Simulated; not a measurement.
Method: DFT PBE, scalar-relativistic, plane waves, PAW. Cutoff 420 eV, Γ-centred meshes of about 0.25 Å⁻¹ or finer for metals and 0.3 Å⁻¹ for insulators (2π included), Gaussian smearing. No spin polarisation.

All energies are static (0 K, no zero-point motion).

Compare these two cells of Cd₃Se₂, each relaxed at this level.

A.

Space group P4/nmm:1 (No. 129). a = 4.007 Å, b = 4.007 Å, c = 15.598 Å, α = 90.00°, β = 90.00°, γ = 90.00°
```tsv
atom	site	symmetry	x	y	z
Cd	2c	4mm	0.5000	0.0000	0.9695
Cd	2c	4mm	0.5000	0.0000	0.2260
Cd	2c	4mm	0.5000	0.0000	0.5931
Se	2c	4mm	0.5000	0.0000	0.4062
Se	2c	4mm	0.5000	0.0000	0.7914
```

B.

Space group P3m1 (No. 156). a = 4.251 Å, b = 4.251 Å, c = 9.526 Å, α = 90.00°, β = 90.00°, γ = 120.00°
```
atom  site  symmetry       x       y       z
  Cd    1b       3m. 0.3333  0.6667  0.3793
  Cd    1a       3m. 0.0000  0.0000  0.9876
  Cd    1c       3m. 0.6667  0.3333  0.7798
  Se    1a       3m. 0.0000  0.0000  0.2722
  Se    1b       3m. 0.3333  0.6667  0.6581
```

Problem. Which would you expect to be lower, and how large is the difference?

Solution. A is lower, by 27 meV/atom. A has space group P4/nmm (No. 129), 25.0 Å³/atom and no gap on its mesh; B has space group P3m1 (No. 156), 29.8 Å³/atom and no gap. Counting Se atoms around Cd (those within 1.25 times the shortest such distance or 1.15 times the sum of covalent radii, 1.27 where that leaves under three; a slash parts the counts of unlike sites), A has Cd 1/5/6 and B has Cd 1/3/4. The denser one is the lower, and pressure would at first widen the difference. Both come from trial cells of a structure search, whose lowest cell (P6_3/mmc, 26.6 Å³/atom) lies 17 meV/atom below the lower of the two.

The k mesh leaves some 4 meV/atom of noise in the energy of each metallic cell. The zero gap of P3m1 may come from the functional, which often closes small gaps, or the cell may be a true semimetal. Cells relaxed within their symmetry can be saddle points. Some types were kept out of the candidates beforehand, so the set may lack a known form.

Run times: 3 of the runs behind this (PBE cell relaxation; inputs of 5 to 10 atoms) took 3.9 to 7.8 min of wall time each, on one thread of Arm Neoverse V1. Launch command: `dft run input.yaml --threads 1 --pin off --max-ram 2560MiB --backend cpu --events-out ev --progress --plain --runs-dir out`. The hosts were shared, so the times are rough. The program was a development build.
